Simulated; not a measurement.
Level of theory: DFT PBE, scalar-relativistic, plane waves, PAW. All cells share a 420 eV cutoff and Γ-centred k meshes spaced at most about 0.3 Å⁻¹ (about 0.25 or finer for metals, 2π included). No spin polarisation in the final relaxations.

Temperature and zero-point effects are left out.

Two relaxed structures of BPt:

1.

```cif
data_structure
_symmetry_space_group_name_H-M 'Fm-3m'
_symmetry_Int_Tables_number 225
_cell_length_a 4.5322
_cell_length_b 4.5322
_cell_length_c 4.5322
_cell_angle_alpha 90.000
_cell_angle_beta 90.000
_cell_angle_gamma 90.000
_cell_volume 93.09
loop_
_atom_site_label
_atom_site_type_symbol
_atom_site_symmetry_multiplicity
_atom_site_Wyckoff_symbol
_atom_site_fract_x
_atom_site_fract_y
_atom_site_fract_z
_atom_site_occupancy
B1 B 4 b 0.50000 0.00000 0.00000 1
Pt1 Pt 4 a 0.00000 0.00000 0.00000 1
```

2.

```cif
data_structure
_symmetry_space_group_name_H-M 'C2'
_symmetry_Int_Tables_number 5
_cell_length_a 4.2747
_cell_length_b 5.2574
_cell_length_c 4.2933
_cell_angle_alpha 90.000
_cell_angle_beta 103.708
_cell_angle_gamma 90.000
_cell_volume 93.74
loop_
_atom_site_label
_atom_site_type_symbol
_atom_site_symmetry_multiplicity
_atom_site_Wyckoff_symbol
_atom_site_fract_x
_atom_site_fract_y
_atom_site_fract_z
_atom_site_occupancy
B1 B 4 c 0.67427 0.79906 0.67397 1
Pt1 Pt 4 c 0.29809 0.20092 0.20380 1
```

**Question.** Which form is favoured at zero pressure, and by what margin per atom?

**Answer.** Cell 2 is lower, by 0.38 eV/atom. Cell 1 has the rock salt type, space group Fm-3m (No. 225), 11.6 Å³/atom and no gap on its mesh; cell 2 has space group C2 (No. 5), 11.7 Å³/atom and no gap. Counting B atoms around Pt (those within 1.25 times the shortest such distance or 1.15 times the sum of covalent radii, 1.27 where that leaves under three), cell 1 has Pt 6 and cell 2 has Pt 5. Cell 2 holds B–B pairs (shortest 1.84 Å); in cell 1 the shortest B–B distance is 3.20 Å. In cell 1, around B lie 6 Pt at 2.27 Å; Pt is surrounded by 6 B at 2.27 Å. In cell 2, B has 1 B at 1.84 Å and 5 Pt at 2.17–2.27 Å; Pt is surrounded by 5 B at 2.17–2.27 Å. Both come from invented guesses. The part of the Crystallography Open Database at hand lists BPt in space group No. 194, which no cell shown has.

These runs have no spin–orbit coupling, which can matter for Pt. A magnetic state wasn't ruled out in cells without spin, among them Fm-3m. Cells relaxed within their symmetry can be saddle points. The C2 cell of BPt came from shaking the Fm-3m one.

Of two of the runs behind this (PBE cell relaxation; inputs of 2 to 4 atoms), the shorter took 68 s of wall time and the longer 2.9 min, on one thread of Intel Xeon 6975P-C (Granite Rapids). Launch command: `dft run input.yaml --threads 1 --pin off --max-ram 2560MiB --backend cpu --events-out ev --progress --plain --runs-dir out`. The hosts were shared, and the program was a development build.
